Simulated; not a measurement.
**K2Se (antifluorite): gap against strain (uniaxial along x, other directions held)**

Antifluorite K2Se, relaxed with r2SCAN in a PAW code, then strained (uniaxial along x, other directions held; changes of length per length, axes as in the cell below) with the atoms relaxed again within the symmetry that is left. Space group Fm-3m (No. 225), cubic; a = 7.681 Å in the conventional setting, 37.76 Å³ an atom. Se has 8 K at 3.33 Å; K has 4 Se at 3.33 Å. (Simulation; spin polarisation is off.)

```
CELL_PARAMETERS angstrom
0.00000 3.84050 3.84050
3.84050 0.00000 3.84050
3.84050 3.84050 0.00000
ATOMIC_POSITIONS crystal
Se 0.00000 0.00000 0.00000
K 0.25000 0.25000 0.25000
K 0.75000 0.75000 0.75000
```

Gaps are the least over each mesh (PBE 6×6×6, r2SCAN 6×6×6, HSE06 4×4×4 when unstrained) and the special points, which keep their unstrained names; stress is the change from the unstrained cell, compression positive.

```tsv
strain (%)	gap, PBE (eV)	gap, r2SCAN (eV)	gap, HSE06 (eV)	edges, HSE06	stress along the strain, r2SCAN (GPa)	energy rise, r2SCAN (meV/atom)
-0.34	2.153	2.549	3.014	X → Γ	+0.10	0.0
0.0	2.149	2.544	3.008	X → Γ	0.00	0.0
+3.93	2.025	2.422	2.870	X → Γ	-1.15	5.3
```

Q: Estimate the row for a strain of -2.78 %.

A:
```tsv
strain (%)	gap, PBE (eV)	gap, r2SCAN (eV)	gap, HSE06 (eV)	edges, HSE06	stress along the strain, r2SCAN (GPa)	energy rise, r2SCAN (meV/atom)
-2.78	2.189	2.586	3.056	X → Γ	+0.87	2.9
```

Between zero and the nearest strains the slope of the HSE06 gap against strain is -0.017 eV per percent for negative and -0.035 for positive strain.

Spin-orbit coupling is left out.

The meshes of the hybrids are coarse, so their gaps aren't converged to the digits shown.

Wall time of the runs with 3 atoms in the input: PBE single point (4 runs), 0.85 to 3 s each; r2SCAN single point (4 runs), 2.6 to 6.7 s each; HSE06 single point (4 runs), 25 to 77 s each. They ran on 4 threads of Arm Neoverse V2 or Intel Xeon Platinum 8488C (Sapphire Rapids), where recorded. The times give a sense of scale, and aren't a controlled comparison. Some hosts were shared, and the program was a development build.
